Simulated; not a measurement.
Energy ranking of CaSc2 structures

The calculation used DFT PBE, scalar-relativistic, plane waves, PAW. All cells share a 420 eV cutoff and Γ-centred k meshes spaced at most about 0.3 Å⁻¹ (about 0.25 or finer for metals, 2π included). Spin is collinear in cells that carry moments; the others ran without spin or lost their moments.

Energies over the elements count from the elements' standard structures at the same level, with no fitted energy shifts.

All energies are static (0 K, no zero-point motion). Larger cells and other orderings weren't all tried, so the list isn't exhaustive. The magnetic state reached may not be the lowest.

Invented guesses were relaxed alike, and ends that match in structure, energy and magnetic state were merged. ΔE counts from the first row. Coordination counts all near atoms (those within 1.25 times the shortest distance at each site; a plus sign parts nearer from farther groups). The ends were matched against large subsets of the Crystallography Open Database and the Materials Project, so a missing match doesn't prove that a structure is unreported.

```
#                  reached from                type and space group  atoms  Å³/atom   coordination  ΔE (meV/atom)  gap on mesh (eV)           moments  in databases
1  cadmium chloride type (R-3m)                      R-3m (No. 166)      3     29.0   Ca 12, Sc 12              0              0.00              none      no match
2            ZrFe2 type (Fd-3m)  cubic Laves (C15), Fd-3m (No. 227)      6     30.7  Ca 16, Sc 6+6             60              0.00              none      no match
3           NdGa2 type (P6/mmm)                    P6/mmm (No. 191)      3     29.4   Ca 14, Sc 11            120              0.00  parallel, 0.4 μB      no match
4            Mg2Sn type (Fm-3m)           fluorite, Fm-3m (No. 225)      3     34.6   Ca 8, Sc 4+6            829              0.00              none      no match
5        rutile type (P4_2/mnm)                  P4_2/mnm (No. 136)      6     35.5     Ca 8, Sc 5            910              0.00              none      no match
```

The lowest: Space group R-3m (No. 166), trigonal, a = 3.455 Å, c = 25.230 Å. Around Ca lie 6 Ca at 3.45 Å and 6 Sc at 3.58 Å; Sc has 3 Sc at 3.16 Å, 6 Sc at 3.45 Å and 3 Ca at 3.58 Å. Its energy over the elements is +0.16 eV/atom. It can't be a ground state, since the elements alone are lower. An observed structure of this formula, if there is one, may be missing.

```
Ca Sc
1.0
     1.72734    0.99728    8.40991
    -1.72734    0.99728    8.40991
     0.00000   -1.99456    8.40991
Ca Sc
1 2
Direct
  0.00000 0.00000 0.00000
  0.78463 0.78463 0.78463
  0.21537 0.21537 0.21537
```

The second: Space group Fd-3m (No. 227), cubic, a = 9.035 Å. Ca has 12 Sc at 3.75 Å and 4 Ca at 3.91 Å; around Sc lie 6 Sc at 3.19 Å and 6 Ca at 3.75 Å. Counting all near atoms, the first has Ca 12, Sc 12 and the second has Ca 16, Sc 6+6. Cells relaxed within their symmetry can be saddle points.

```
Ca Sc
1.0
     0.00000    4.51757    4.51757
     4.51757    0.00000    4.51757
     4.51757    4.51757    0.00000
Ca Sc
2 4
Direct
  0.00000 0.00000 0.00000
  0.25000 0.25000 0.25000
  0.62500 0.62500 0.62500
  0.12500 0.62500 0.62500
  0.62500 0.62500 0.12500
  0.62500 0.12500 0.62500
```

Some structure types and database cells were kept out of the candidates from the start, so a known form may be missing.
